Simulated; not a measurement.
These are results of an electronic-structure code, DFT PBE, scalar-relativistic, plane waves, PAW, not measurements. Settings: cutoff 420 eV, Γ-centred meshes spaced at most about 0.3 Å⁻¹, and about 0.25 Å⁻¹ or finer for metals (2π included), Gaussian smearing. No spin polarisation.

These are static total energies at zero pressure.

Two relaxed structures of HRh₃:

1.

Space group P6_3/mmc (No. 194). a = 4.308 Å, b = 4.308 Å, c = 5.903 Å, α = 90.00°, β = 90.00°, γ = 120.00°
| atom | site | symmetry | x | y | z |
| --- | --- | --- | --- | --- | --- |
| H | 2c | -6m2 | 0.3333 | 0.6667 | 0.2500 |
| Rh | 2b | -6m2 | 0.0000 | 0.0000 | 0.2500 |
| Rh | 4f | 3m. | 0.3333 | 0.6667 | 0.5349 |

2.

Space group Fm-3m (No. 225). a = 5.855 Å, b = 5.855 Å, c = 5.855 Å, α = 90.00°, β = 90.00°, γ = 90.00°
```
atom  site  symmetry       x       y       z
   H    4a      m-3m  0.0000  0.0000  0.0000
  Rh    4b      m-3m  0.5000  0.0000  0.0000
  Rh    8c      -43m  0.2500  0.7500  0.7500
```

Task: Which is lower in energy, and by how much?

Result: Cell 1 is lower, by 283 meV/atom. Cell 1 has space group P6_3/mmc (No. 194), 11.9 Å³/atom and no gap on its mesh; cell 2 has the BiF3 (D0_3) type, space group Fm-3m (No. 225), 12.5 Å³/atom and no gap. Counting Rh atoms around H (those within 1.25 times the shortest such distance or 1.15 times the sum of covalent radii, 1.27 where that leaves under three; a plus sign parts nearer from farther groups; the shortest distance is added where it exceeds 1.18 times the sum of covalent radii), cell 1 has H 2 and cell 2 has H 8+6 from 2.5 Å. The denser one is the lower, and pressure would at first widen the difference. Even the lower one lies +0.34 eV/atom against the reference forms of the elements (uncorrected), so neither is stable at this level. In cell 1, H has 2 Rh at 1.68 Å and 3 Rh at 2.49 Å; around Rh on a site of symmetry -6m2 lie 3 H at 2.49 Å and 14 Rh at 2.79–3.00 Å; Rh on a site of symmetry 3m has 1 H at 1.68 Å, 4 Rh at 2.52–2.54 Å, 3 H at 2.79 Å, 3 Rh at 2.79 Å and 3 Rh at 3.00 Å. In cell 2, H has 8 Rh at 2.54 Å and 6 Rh at 2.93 Å; Rh on a site of symmetry m-3m is surrounded by 8 Rh at 2.54 Å and 6 H at 2.93 Å; around Rh on a site of symmetry -43m lie 4 H at 2.54 Å, 4 Rh at 2.54 Å and 6 Rh at 2.93 Å. Both come from invented guesses.

With hydrogen, zero-point motion can shift such differences by 10 meV/atom or more. Cells relaxed within their symmetry can be saddle points.
